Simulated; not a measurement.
Level of theory: DFT PBE, scalar-relativistic, plane waves, PAW. All cells share a 420 eV cutoff and Γ-centred k meshes spaced about 0.3 Å⁻¹ or finer (0.25 for metals, 2π included). No spin polarisation.

All energies are static (0 K, no zero-point motion).

Two forms of B₅Ru₃ were relaxed alike.

1.

```
CELL_PARAMETERS angstrom
2.92285 0.00000 0.00000
-1.46143 2.53127 0.00000
0.00000 0.00000 10.02764
ATOMIC_POSITIONS crystal
B 0.00000 0.00000 0.64260
B 0.33333 0.66667 0.72026
B 0.00000 0.00000 0.35740
B 0.33333 0.66667 0.27974
B 0.33333 0.66667 0.00000
Ru 0.00000 0.00000 0.14058
Ru 0.00000 0.00000 0.85942
Ru 0.33333 0.66667 0.50000
```

2.

```
CELL_PARAMETERS angstrom
1.45386 0.83939 10.15379
-1.45386 0.83939 10.15379
0.00000 -1.67877 10.15379
ATOMIC_POSITIONS crystal
B 0.42792 0.42792 0.42792
B 0.11801 0.11801 0.11801
B 0.66505 0.66505 0.66505
B 0.88237 0.88237 0.88237
B 0.57265 0.57265 0.57265
Ru 0.95338 0.95338 0.95338
Ru 0.04709 0.04709 0.04709
Ru 0.50006 0.50006 0.50006
```

Question: Which would you expect to be lower, and how large is the difference?

Answer: Cell 1 is lower, by 55 meV/atom. Cell 1 has space group P-6m2 (No. 187), 9.3 Å³/atom and no gap on its mesh; cell 2 has space group R3m (No. 160), 9.3 Å³/atom and no gap. Cell 1 and cell 2 both hold B–B nets. In cell 1, B on a site of symmetry 3m has 3 B at 1.86 Å and 4 Ru at 2.17–2.21 Å; around B on a second site of symmetry 3m lie 3 B at 1.86 Å and 4 Ru at 2.19–2.21 Å; around Ru on a site of symmetry 3m lie 7 B at 2.17–2.20 Å; 2 more sites not described. In cell 2, around B on its first site lie 3 B at 1.82 Å and 4 Ru at 2.20–2.22 Å; around B on its second site lie 3 B at 1.82 Å and 4 Ru at 2.16–2.24 Å; around Ru on its first site lie 7 B at 2.16–2.21 Å; 5 more sites not described. Both come from trial cells of a structure search.

Trial moments fell under 0.15 μB along the way in P-6m2 and R3m; another start might hold them. With atoms moved at random, cell 1 came back. Cell 2 had no clear such test and can be a saddle point.

Wall time of the runs, where recorded: PBE single point (2 runs, 8 atoms), 17 to 40 s each on one thread; PBE cell relaxation (2 runs, 8 atoms), 1.8 to 5.4 min each on one thread; PBE phonon run, 15 min on 3 threads. They ran on Arm Neoverse V2. Launch command of the longest: `dft run input.yaml --threads 3 --pin off --max-ram 7680MiB --backend cpu --events-out ev --progress --plain --runs-dir out`. Each time covers all that its run computed. The hosts were shared, so the times are rough. The program was a development build.
